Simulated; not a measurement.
LuNi2: settings compared

The input file (plane waves):

```yaml
crystal:
  lattice:
    - [0.0, 3.605454, 3.605454]
    - [3.605454, 0.0, 3.605454]
    - [3.605454, 3.605454, 0.0]
  atoms:
    - { symbol: Ni, position: [0.625, 0.625, 0.625] }
    - { symbol: Ni, position: [0.125, 0.625, 0.625] }
    - { symbol: Ni, position: [0.625, 0.625, 0.125] }
    - { symbol: Ni, position: [0.625, 0.125, 0.625] }
    - { symbol: Lu, position: [0.0, 0.0, 0.0] }
    - { symbol: Lu, position: [0.25, 0.25, 0.25] }
  symmetry: { tolerance: 0.0003 }
kpoints:
  mp_grid: { grid: [4, 4, 4], shift: [0, 0, 0] }
magnetization:
  spin_polarized: false
scf:
  occupations: { method: fermi_dirac }
hamiltonian:
  pseudopotentials: { kind: paw }
  xc: pbe
  hubbard:
    projectors: all-electron-ortho-atomic
    sites: [{ species: Lu, l: f, u_eff: 7.53 }]
basis:
  ecutwfc: 420
output:
  forces: true
  stress: true
  eigenvalues: true
relax:
  max_steps: 40
  cell: {}
```

The command:

```bash
dft run input.yaml --threads 1 --pin off --max-ram 2560MiB --backend cpu --events-out ev --progress --plain --runs-dir out
```

Origin of the cell: a known structure type with other elements, at an estimated volume, so it need not be a known compound.

The smearing width isn't typed, so it takes its default of 0.1 eV.

Output of this run (shortened):

```
Ni: projections on atomic orbitals take those of the free atom [Ne] 3s2 3p6 3d8 4s2, of charge +0.00 (hamiltonian.pseudopotentials.projection_atoms); the dataset's partial waves leave at most […]
Lu: projections on atomic orbitals take those of the free atom [Kr 4d10] 4f14 5s2 5p6 5d1 6s2, of charge +0.00 (hamiltonian.pseudopotentials.projection_atoms); the dataset's partial waves lea […]
Pseudopotentials: kind: paw
Pseudopotential: Ni, paw, valence charge 18, recommended cutoff 420 eV (normal), Ni.paw
Pseudopotential: Lu, paw, valence charge 25, recommended cutoff 420 eV (normal), Lu.paw
Functional definition: PBE
  exchange = pbe_x(kappa = kappa, mu = beta*pi^2/3)
  correlation = pbe_c(beta = beta)
Crystal: 6 atoms, lattice volume = 93.737 Å³
Basis set: ecut = 420 eV, 1837 PW (Γ), exchange–correlation on 72×72×72 points (8 copies of the dense FFT grid, shifted against one another)
Bands: 74, of which v1, the nominal top of the filled ones, is band 61 counted from 1 (60 counted from 0)
Symmetry: 48 space group operations
[… 6 lines left out …]
Initial density: superposition of atomic densities (chi_scale 0.1, normalization cell, long waves kept (reshape's long-wave potential 0.00 eV rms))
Functional: x = pbe(κ = 0.804, μ = 0.219515), c = pbe(β = 0.066725)
SCF iter   1: F=—  HF=-52829.107451 eV  Δρ=2.07e-1  dr2=3.65e1
SCF iter   2: F=—  HF=-52835.490941 eV  Δρ=3.43e-1  dr2=7.06e1  defer=12  recentre
SCF iter   3: F=—  HF=-52826.657093 eV  Δρ=6.37e-2  dr2=2.48e0  defer=14
SCF iter   4: F=—  HF=-52826.663555 eV  Δρ=3.72e-2  dr2=8.68e-1  defer=14
SCF iter   5: F=—  HF=-52826.636592 eV  Δρ=6.56e-3  dr2=2.22e-2  defer=14
[… 2 lines left out …]
SCF iter   8: F=—  HF=-52826.618059 eV  Δρ=1.83e-3  dr2=2.92e-3  defer=14  recentre
SCF iter   9: F=—  HF=-52826.617860 eV  Δρ=3.72e-4  dr2=1.48e-4  defer=14
SCF iter  10: F=—  HF=-52826.617881 eV  Δρ=1.54e-4  dr2=1.28e-5  defer=14
SCF iter  11: F=—  HF=-52826.617864 eV  Δρ=2.42e-5  dr2=2.27e-7  defer=14
SCF iter  12: F=-52826.617864 eV  HF=-52826.617864 eV  Δρ=7.23e-6  dr2=3.94e-8
relax step   1: F+E_penalty+E_count = -52826.617864 eV  Δ(F+E_penalty+E_count) = +0.000e0 eV  max|allowed force component| = 1.850e-17 eV/Å  Δτ_max = 0.0000 Å  P = -5.469 GPa  Ω = 93.737 Å³ […]
relax step   2: F+E_penalty+E_count = -52826.695927 eV  Δ(F+E_penalty+E_count) = -7.806e-2 eV  max|allowed force component| = 2.583e-17 eV/Å  Δτ_max = 0.0000 Å  P = +0.684 GPa  Ω = 88.926 Å³ […]
relax step   3: F+E_penalty+E_count = -52826.696733 eV  Δ(F+E_penalty+E_count) = -8.057e-4 eV  max|allowed force component| = 3.238e-17 eV/Å  Δτ_max = 0.0000 Å  P = -0.056 GPa  Ω = 89.436 Å³ […]
relax step   4: F+E_penalty+E_count = -52826.696754 eV  Δ(F+E_penalty+E_count) = -2.135e-5 eV  max|allowed force component| = 1.311e-17 eV/Å  Δτ_max = 0.0000 Å  P = -0.000 GPa  Ω = 89.397 Å³ […]
relax step   5: F+E_penalty+E_count = -52826.695201 eV  Δ(F+E_penalty+E_count) = +1.553e-3 eV  max|allowed force component| = 2.660e-17 eV/Å  Δτ_max = 0.0000 Å  P = +0.005 GPa  Ω = 89.397 Å³  stress off target by 5.27e-3 GPa […]
SCF 5 converged in 8 iterations: F = -52826.695201 eV  dr2 = 3.06e-11
basis re-selected at this cell: Δ(F+E_penalty+E_count) = +1.553e-3 eV, ΔP = +0.006 GPa vs the last step (what re-selecting the basis moved, of the pressure what is left beyond the Pulay corre […]
SCF converged after 8 iterations
Free energy (F): -52826.695201 eV
Harris-Foulkes:  -52826.695201 eV  (|F-HF|=5.09e-11)
Internal energy: -52826.568379 eV  (E = F + TS)
E sigma→0 (E₀):  -52826.631790 eV
Entropy (-TS):   -0.126822 eV (-21.137 meV/atom)
Fermi energy:    18.008744 eV
--- Per-component energies (eV) ---
  E_band       = -1025.735528
  E_kinetic    = 1975.730495
  E_local      = -26176.378888  (includes V_loc(G=0)·N_el)
  E_nonlocal   = 3695.153163
  E_hartree    = 10973.686083
  E_xc         = -778.881152
  E_vxc        = -958.353141  (∫ρ·V_xc dr)
  E_hubbard    = 0.055740  (on-site DFT+U / exact-exchange correction)
  E_vhub       = -105.252751  (the Hubbard potential's part of the band-sum identity)
  E_paw        = -21270.874676  (= ΣΔE_a)
  E_vpaw       = -1404.008159  (= ΣTr[D̂ρ^β])
  E_aug_tail   = 0.001991  (compensation charges beyond the density's cutoff)
  E_ewald      = -21245.061134
  E_smearing   = -0.126822  (= −TS)
  Σ components = -52826.695201   (vs F -52826.695201, Δ=0.00e0)
--- Forces (eV/Å), atoms counted from 1 ---
  atom   1  Ni    -0.000000    -0.000000    -0.000000
  atom   2  Ni    -0.000000     0.000000     0.000000
  atom   3  Ni    -0.000000    -0.000000     0.000000
  atom   4  Ni    -0.000000     0.000000     0.000000
  atom   5  Lu     0.000000     0.000000     0.000000
  atom   6  Lu     0.000000    -0.000000    -0.000000
  max |Σ_I F_I| component: 2.78e-17 eV/Å
--- Stress (GPa, compression-positive) ---
        0.005270      -0.000000      -0.000000
        0.000000       0.005270       0.000000
       -0.000000       0.000000       0.005270
  P = ⅓ Tr σ = 0.0053 GPa (0.053 kbar)
Occupation matrices written to <dir>
--- Relaxed structure (4 steps of the walk, 4 accepted, 1 SCFs on fresh bases) ---
  F+E_penalty+E_count = -52826.695201 eV   max|allowed force component| = 2.660e-17 eV/Å   (the final SCF, on the basis selected at the relaxed cell)
  cell:  # Å, volume = 89.3971 Å³
    - [0.0, 3.548933, 3.548933]
    - [3.548933, 0.0, 3.548933]
    - [3.548933, 3.548933, 0.0]
  atoms:
    - { symbol: Ni, position: [0.625000, 0.625, 0.625000] }
    - { symbol: Ni, position: [0.125000, 0.625, 0.625000] }
    - { symbol: Ni, position: [0.625000, 0.625, 0.125000] }
    - { symbol: Ni, position: [0.625000, 0.125, 0.625000] }
    - { symbol: Lu, position: [0.0, 0.0, 0.0] }
    - { symbol: Lu, position: [0.250000, 0.250000, 0.25] }
```

The same input was run again with these changes:

1. `magnetization` { spin_polarized: false } → { spin_polarized: true } (starts: random); `hamiltonian.dispersion` default → d3bjatm; typed moments: Ni1 0.5, Ni2 -1, Ni3 4, Ni4 1, Lu5 4, Lu6 -1
2. `kpoints.mp_grid.shift` [0, 0, 0] → [0.5, 0.5, 0.5]; `scf.mixing.algorithm` default → anderson; `scf.mixing.beta` default → 0.05; `scf.mixing.ndim` default → 4
3. `scf.mixing` default → { algorithm: broyden, beta: 1.0, ndim: 1, preconditioner: none }; `scf.max_iter` default → 100

| run | end | SCF iterations | volume (Å³/atom) | max force component (eV/Å) | gap on mesh (eV) | moment (μB) | ΔE(σ→0) (meV/atom) |
| --- | --- | --- | --- | --- | --- | --- | --- |
| base | converged | 43 | 14.90 | 0.000 | none | – | 0 |
| 1 | converged | 114 | 14.45 | 0.000 | none | 0.00 | – |
| 2 | converged | 251 | 14.89 | 0.000 | none | – | 6.21 |
| 3 | SCF not converged | 100 | – | – | – | – | – |

Energies are compared only where functional, datasets, charge and starting cell are the same.

Caveats of the base run: no spin polarisation, so a magnetic state may lie lower; no spin-orbit coupling, though heavy elements are present; the k mesh is coarse if the cell is a metal; the relaxation held the start's symmetry, so the end may be a saddle point.

Run 1: a starting moment was lost; no moments, though an odd count or open d shells may carry them; the end state was compared with a single point and may differ; typed moments were cut to what the open shells hold.
Run 2: the k mesh keeps only part of the crystal's symmetry.

Time of the base run: 21 s on 1 thread of Intel(R) Xeon(R) Platinum 8488C (Sapphire Rapids), with other jobs on the host, peak memory 0.5 GiB, from the program's own first density.
